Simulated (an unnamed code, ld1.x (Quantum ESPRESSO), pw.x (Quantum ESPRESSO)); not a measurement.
## What a changed setting does to a pw.x run (fcc Si)

Potential: norm-conserving Troullier–Martins (Kleinman–Bylander form), ld1.x (Quantum ESPRESSO) 7.5, LDA (PW92); core [Ne], reference 3s2 3p2; waves: 3s (bound): rc 1.55 bohr; 3d channel at 0.15 Ry: rc 1.65 bohr; 3p (bound): rc 1.95 bohr; local part: the p channel; core correction: a·sin(br)/r model core, default radius (core density twice the valence density).

The reference run (k-mesh 15³, cutoffs 50/200 Ry, Fermi–Dirac 0.01 Ry, mixing_beta 0.4, conv_thr 1e-9, no spin) gives 0.48 GPa at 13.850 Å³/atom, where all-electron LAPW gives 0.45 GPa. This run, with its own iteration cap, changes smearing to mv.

```
&control
  calculation='scf', prefix='x', pseudo_dir='./', outdir='./tmp', tstress=.true., disk_io='none'
/
&system
  ibrav=0, nat=1, ntyp=1, ecutwfc=50, ecutrho=200, nbnd=9,
  occupations='smearing', smearing='mv', degauss=0.01
/
&electrons
  conv_thr=1e-09, mixing_beta=0.4, electron_maxstep=60
/
ATOMIC_SPECIES
Si 1.0 Si.UPF
CELL_PARAMETERS angstrom
  0.00000000 1.90607474 1.90607474
  1.90607474 0.00000000 1.90607474
  1.90607474 1.90607474 0.00000000
ATOMIC_POSITIONS crystal
Si 0.0000 0.0000 0.0000
K_POINTS automatic
15 15 15 0 0 0
```

```bash
pw.x < Si.scf.in > Si.scf.out
```

**Question.** How does the run end?

**Answer.** It converges in 6 iterations; the free energy moves by +14.8 meV/atom and the pressure by -0.16 GPa. This scheme is built to cancel the term in the square of the width that Fermi–Dirac smearing leaves in the F of a metal.

```
Message from routine setup:
     using ibrav=0 with symmetry is DISCOURAGED, use correct ibrav instead
     lattice parameter (alat)  =       5.0939  a.u.
     unit-cell volume          =      93.4644 (a.u.)^3
     number of electrons       =         4.00
     number of Kohn-Sham states=            9
     kinetic-energy cutoff     =      50.0000  Ry
     charge density cutoff     =     200.0000  Ry
     scf convergence threshold =      1.0E-09
     Exchange-correlation= PW
     number of k points=   120  Marzari-Vanderbilt smearing, width (Ry)=  0.0100
     iteration #  1     ecut=    50.00 Ry     beta= 0.40
     total energy              =      -9.65936855 Ry
     estimated scf accuracy    <       0.00424537 Ry
     iteration #  2     ecut=    50.00 Ry     beta= 0.40
     total energy              =      -9.65879903 Ry
     estimated scf accuracy    <       0.00124186 Ry
     iteration #  3     ecut=    50.00 Ry     beta= 0.40
     total energy              =      -9.65887942 Ry
     estimated scf accuracy    <       0.00000474 Ry
     iteration #  4     ecut=    50.00 Ry     beta= 0.40
     total energy              =      -9.65888104 Ry
     estimated scf accuracy    <       0.00000002 Ry
     iteration #  5     ecut=    50.00 Ry     beta= 0.40
     total energy              =      -9.65888105 Ry
     estimated scf accuracy    <          2.5E-09 Ry
     iteration #  6     ecut=    50.00 Ry     beta= 0.40
     the Fermi energy is    11.1057 ev
!    total energy              =      -9.65888105 Ry
     estimated scf accuracy    <          2.4E-11 Ry
     smearing contrib. (-TS)   =      -0.00000312 Ry
     The total energy is F=E-TS. E is the sum of the following terms:
     one-electron contribution =       4.91039006 Ry
     hartree contribution      =       0.02856387 Ry
     xc contribution           =      -4.41479133 Ry
     ewald contribution        =     -10.18304053 Ry
     convergence has been achieved in   6 iterations
          total   stress  (Ry/bohr**3)                   (kbar)     P=        3.21
     Message from routine punch:
     Nothing written, as per user request (disk_io='none')
```

The run took about 5.7 s on one core of a shared host (Neoverse-V2, 96 threads, 742 GiB, load 76).
